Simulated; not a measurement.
Theory: DFT PBE, scalar-relativistic, plane waves, PAW, and for the lanthanide a 4f-in-core norm-conserving potential. Cutoff 690 eV, Γ-centred meshes of about 0.25 Å⁻¹ or finer for metals and 0.3 Å⁻¹ for insulators (2π included), Gaussian smearing. No spin polarisation.

These are static total energies at zero pressure.

Two relaxed structures of TmCd:

A.

```cif
data_structure
_symmetry_space_group_name_H-M 'P-6m2'
_symmetry_Int_Tables_number 187
_cell_length_a 3.4941
_cell_length_b 3.4941
_cell_length_c 5.0028
_cell_angle_alpha 90.000
_cell_angle_beta 90.000
_cell_angle_gamma 120.000
_cell_volume 52.90
loop_
_atom_site_label
_atom_site_type_symbol
_atom_site_symmetry_multiplicity
_atom_site_Wyckoff_symbol
_atom_site_fract_x
_atom_site_fract_y
_atom_site_fract_z
_atom_site_occupancy
Tm1 Tm 1 f 0.66667 0.33333 0.50000 1
Cd1 Cd 1 a 0.00000 0.00000 0.00000 1
```

B.

```cif
data_structure
_symmetry_space_group_name_H-M 'Fd-3m:1'
_symmetry_Int_Tables_number 227
_cell_length_a 7.3960
_cell_length_b 7.3960
_cell_length_c 7.3960
_cell_angle_alpha 90.000
_cell_angle_beta 90.000
_cell_angle_gamma 90.000
_cell_volume 404.57
loop_
_atom_site_label
_atom_site_type_symbol
_atom_site_symmetry_multiplicity
_atom_site_Wyckoff_symbol
_atom_site_fract_x
_atom_site_fract_y
_atom_site_fract_z
_atom_site_occupancy
Tm1 Tm 8 b 0.00000 0.00000 0.50000 1
Cd1 Cd 8 a 0.25000 0.25000 0.25000 1
```

Question: Which would you expect to be lower, and how large is the difference?

Answer: A is lower, by 70 meV/atom. A has Tm and Cd ordered on hcp sites, space group P-6m2 (No. 187), 26.4 Å³/atom and no gap on its mesh; B has the NaTl (B32) type, space group Fd-3m (No. 227), 25.3 Å³/atom and no gap. Counting all near atoms (those within 1.25 times the shortest distance at each site; a plus sign parts nearer from farther groups), A has Tm 12, Cd 12 and B has Tm 8+6, Cd 8+6. The lower one is the more open, so pressure narrows the difference. In A, around Tm lie 6 Cd at 3.21 Å and 6 Tm at 3.49 Å; Cd has 6 Tm at 3.21 Å and 6 Cd at 3.49 Å. In B, Tm is surrounded by 4 Cd at 3.20 Å, 4 Tm at 3.20 Å and 6 Cd at 3.70 Å; around Cd lie 4 Cd at 3.20 Å, 4 Tm at 3.20 Å and 6 Tm at 3.70 Å. Both come from trial cells of a structure search, whose lowest cell (caesium chloride type, Pm-3m, 25.0 Å³/atom) lies 234 meV/atom below the lower of the two. The part of the Crystallography Open Database at hand lists TmCd in space group No. 221, which no cell shown has.

Cells relaxed within their symmetry can be saddle points. Some types were kept out of the candidates beforehand, so the set may lack a known form.

The lanthanide is trivalent by construction, without f bands, f moments or other valences.

Timing: 3 of the runs behind this (PBE cell relaxation; inputs of 2 to 4 atoms) took 9.6 s to 3.5 min of wall time each, on one thread of Intel Xeon 6975P-C (Granite Rapids). Launch command: `dft run input.yaml --threads 1 --pin off --max-ram 2816MiB --backend cpu --events-out ev --progress --plain --runs-dir out`. The hosts were shared, and the program was a development build.
